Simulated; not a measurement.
## 4 guesses for In2S and where they end

The calculation used DFT PBE, scalar-relativistic, plane waves, PAW. All cells share a 420 eV cutoff and Γ-centred k meshes spaced about 0.3 Å⁻¹ or finer (0.25 for metals, 2π included). No spin polarisation in the final relaxations.

Each guess was relaxed in cell and atoms at zero pressure, within the symmetry of its start. All energies are static (0 K, no zero-point motion). Coordination counts S atoms around In (those within 1.25 times the shortest such distance or 1.15 times the sum of covalent radii; the shortest distance is added where it is long for a bond; a slash parts the counts of unlike sites).

```csv
guess,made from,start group,V start (Å³/atom),end group,V end (Å³/atom),coordination at the end,gap on mesh (eV),E over the lowest end (meV/atom)
1,Te2Au type,C2/m,22.4,P-3m1 (anti-cadmium iodide),26.8,In 3,0,0
2,LiMg2 type,P6_3/mmc,33.2,P6_3/mmc (anti-2H molybdenite),27.5,In 3,0,29
3,Na2O type,R-3m,24.6,?,?,?,?,?
4,random cell,Fdd2,23.8,I-42d,27.5,In 2,0,3
```

Guess 3 as it starts:

```xyz
6
Lattice="2.1767 1.2567 9.0003 -2.1767 1.2567 9.0003 0.0000 -2.5135 9.0003" Properties=species:S:1:pos:R:3 pbc="T T T"
In    0.0000    0.0000   16.3969
In    0.0000    0.0000   21.5582
In    0.0000    0.0000    5.4427
In    0.0000    0.0000   10.6039
S     0.0000    0.0000    2.6062
S     0.0000    0.0000   24.3946
```

Q: Fill in the missing row: what does this guess relax into, and where does it rank?

A: It ends in space group R-3m (No. 166), with a = 4.015 Å, c = 34.472 Å, 26.7 Å³/atom and no gap. It lies 5 meV/atom over the lowest end, within the noise of guess 4 and below guess 2. Counting S atoms around In, this end has In 3/3 from 2.9 Å and the lowest (guess 1) has In 3.

```cif
data_structure
_symmetry_space_group_name_H-M 'P 1'
_symmetry_Int_Tables_number 1
_cell_length_a 11.7221
_cell_length_b 11.7221
_cell_length_c 11.7221
_cell_angle_alpha 19.723
_cell_angle_beta 19.723
_cell_angle_gamma 19.723
_cell_volume 160.44
loop_
_atom_site_label
_atom_site_type_symbol
_atom_site_fract_x
_atom_site_fract_y
_atom_site_fract_z
_atom_site_occupancy
In1 In 0.63376 0.63376 0.63376 1
In2 In 0.79766 0.79766 0.79766 1
In3 In 0.20234 0.20234 0.20234 1
In4 In 0.36624 0.36624 0.36624 1
S1 S 0.07935 0.07935 0.07935 1
S2 S 0.92065 0.92065 0.92065 1
```

The zero of energy is the elements' standard structures at the same level; no fitted shifts are applied.

Q: Is the lowest end bound against the elements?

A: Yes: its formation energy is −0.30 eV/atom. It lies below the elements, which doesn't yet make it stable against other compounds or structures.

For metals, differences of a few meV/atom aren't resolved. The reference form of S is held partly by dispersion forces, which this level lacks. Cells relaxed within their symmetry can be saddle points. A lower structure may well exist outside this small set. Some types were kept out of the candidates beforehand, so the set may lack a known form.

Time and hardware: 8 of the runs behind this (PBE cell relaxation; inputs of 3 to 6 atoms) took 9.6 s to 6.3 min of wall time each (median 45 s), on one thread of Intel Xeon Platinum 8259CL (Skylake/Cascade Lake). Launch command: `dft run input.yaml --threads 1 --pin off --max-ram 2560MiB --backend cpu --events-out ev --progress --plain --runs-dir out`. The hosts were shared, and the program was a development build.
